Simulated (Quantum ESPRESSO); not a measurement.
A calculation with Quantum ESPRESSO 7.5 of ZrCu (native input, structure typed inline):

pw.in

```
&CONTROL
  calculation = 'scf'
  prefix = 'pwscf'
  outdir = './tmp'
  pseudo_dir = './pseudo'
  tprnfor = .true.
  tstress = .true.
  disk_io = 'low'
/
&SYSTEM
  ibrav = 0
  nat = 2
  ntyp = 2
  ecutwfc = 55
  ecutrho = 440
  nbnd = 18
  occupations = 'smearing'
  smearing = 'fd'
  degauss = 0.00367493
/
&ELECTRONS
  conv_thr = 4d-10
  electron_maxstep = 120
  mixing_beta = 0.5
/
ATOMIC_SPECIES
Zr    91.2240 Zr_pbe_v1.uspp.F.UPF
Cu    63.5460 Cu.paw.z_11.ld1.psl.v1.0.0-low.upf
CELL_PARAMETERS angstrom
   0.0000000000    2.5109217400    2.6992410200
   2.4730798200    0.0000000000    2.6992410200
   2.4730798200    2.5109217400    0.0000000000
ATOMIC_POSITIONS crystal
Zr     0.5000000000    0.5000000000    0.5000000000
Cu     0.0000000000    0.0000000000    0.0000000000
K_POINTS automatic
9 9 9 0 0 0
```

The input pp_density.in:

```
&INPUTPP
  prefix = 'pwscf'
  outdir = './tmp'
  filplot = 'density.dat'
  plot_num = 0
/
&PLOT
  nfile = 1
  filepp(1) = 'density.dat'
  iflag = 3
  output_format = 6
  fileout = 'density.cube'
/
```

pp_potential.in

```
&INPUTPP
  prefix = 'pwscf'
  outdir = './tmp'
  filplot = 'potential.dat'
  plot_num = 11
/
&PLOT
  nfile = 1
  filepp(1) = 'potential.dat'
  iflag = 3
  output_format = 6
  fileout = 'potential.cube'
/
```

Potentials or basis: SSSP 1.3 efficiency PBE.

Launch:

```sh
$ OMP_NUM_THREADS=1 pw.x -in pw.in > pw.out
$ OMP_NUM_THREADS=1 pp.x -in pp_density.in > pp_density.out
$ OMP_NUM_THREADS=1 pp.x -in pp_potential.in > pp_potential.out
```

The cell was built by a generator and needn't be a form met in nature.

**Question.** Write the same calculation in another form: ASE script, structure from a CIF.

**Answer.** As run:

Contents of run.py:

```python
import numpy as np
from ase.calculators.espresso import Espresso, EspressoProfile
import spglib
from ase import Atoms
from ase.io import read

atoms = read('ZrCu.cif')
cell, pos, num = spglib.standardize_cell((atoms.cell[:], atoms.get_scaled_positions(), atoms.numbers), to_primitive=True, symprec=1e-4)
atoms = Atoms(numbers=num, cell=cell, scaled_positions=pos, pbc=True)

input_data = {
    'control': {'calculation': 'scf', 'prefix': 'pwscf', 'outdir': './tmp', 'tprnfor': True, 'tstress': True, 'disk_io': 'nowf'},
    'system': {'ecutwfc': 55.0, 'ecutrho': 440.0, 'nbnd': 18, 'occupations': 'smearing', 'smearing': 'fd', 'degauss': 0.00367493},
    'electrons': {'conv_thr': 4e-10, 'electron_maxstep': 120, 'mixing_beta': 0.5},
}
pseudopotentials = {'Zr': 'Zr_pbe_v1.uspp.F.UPF', 'Cu': 'Cu.paw.z_11.ld1.psl.v1.0.0-low.upf'}
profile = EspressoProfile(command='pw.x', pseudo_dir='pseudo')
dft = Espresso(profile=profile, input_data=input_data, pseudopotentials=pseudopotentials, kpts=(9, 9, 9), koffset=(0, 0, 0))
atoms.calc = dft

print(f'energy {atoms.get_potential_energy():.8f} eV')
print('forces (eV/A)')
print(np.round(atoms.get_forces(), 6))
print('stress (eV/A^3, Voigt)')
print(np.round(atoms.get_stress(), 8))
print(f'Fermi level {dft.get_fermi_level():.4f} eV')
```

The input ZrCu.cif:

```cif
data_ZrCu
_cell_length_a 4.94615964
_cell_length_b 5.02184348
_cell_length_c 5.39848204
_cell_angle_alpha 90.00000000
_cell_angle_beta 90.00000000
_cell_angle_gamma 90.00000000
_space_group_name_H-M_alt 'Fmmm'
_space_group_name_Hall '-F 2 2'
_space_group_IT_number 69
loop_
_space_group_symop_operation_xyz
'x,y,z'
'-x,-y,-z'
'-x,-y,z'
'x,y,-z'
'x,-y,-z'
'-x,y,z'
'-x,y,-z'
'x,-y,z'
'x,y+1/2,z+1/2'
'-x,-y+1/2,-z+1/2'
'-x,-y+1/2,z+1/2'
'x,y+1/2,-z+1/2'
'x,-y+1/2,-z+1/2'
'-x,y+1/2,z+1/2'
'-x,y+1/2,-z+1/2'
'x,-y+1/2,z+1/2'
'x+1/2,y,z+1/2'
'-x+1/2,-y,-z+1/2'
'-x+1/2,-y,z+1/2'
'x+1/2,y,-z+1/2'
'x+1/2,-y,-z+1/2'
'-x+1/2,y,z+1/2'
'-x+1/2,y,-z+1/2'
'x+1/2,-y,z+1/2'
'x+1/2,y+1/2,z'
'-x+1/2,-y+1/2,-z'
'-x+1/2,-y+1/2,z'
'x+1/2,y+1/2,-z'
'x+1/2,-y+1/2,-z'
'-x+1/2,y+1/2,z'
'-x+1/2,y+1/2,-z'
'x+1/2,-y+1/2,z'
loop_
_atom_site_label
_atom_site_type_symbol
_atom_site_symmetry_multiplicity
_atom_site_Wyckoff_symbol
_atom_site_fract_x
_atom_site_fract_y
_atom_site_fract_z
_atom_site_occupancy
Zr1 Zr 4 b 0.5000000000 0.0000000000 0.0000000000 1
Cu1 Cu 4 a 0.0000000000 0.0000000000 0.0000000000 1
```

Potentials or basis: SSSP 1.3 efficiency PBE.

The run is started by

```sh
$ OMP_NUM_THREADS=1 python run.py
```

Both were run:

|  | native input, structure typed inline | ASE script, structure from a CIF |
| --- | --- | --- |
| Pressure | 21.0 GPa | 21.0 GPa |
| Band gap on the k mesh | none (metal or under the smearing width) | none (metal or under the smearing width) |

Keys that steer only the numerical path or the files written may differ.

Caveat: so large a pressure means that the cell lies far from this level's equilibrium, or that cutoff or potentials fall short.

Of two timed runs behind this (PBE single point; inputs of 2 atoms), the shorter needed 31 s of wall time and the longer 33 s, on one thread of AMD EPYC 9R45 (Zen 5). The hosts were shared with other jobs, which can slow a run.
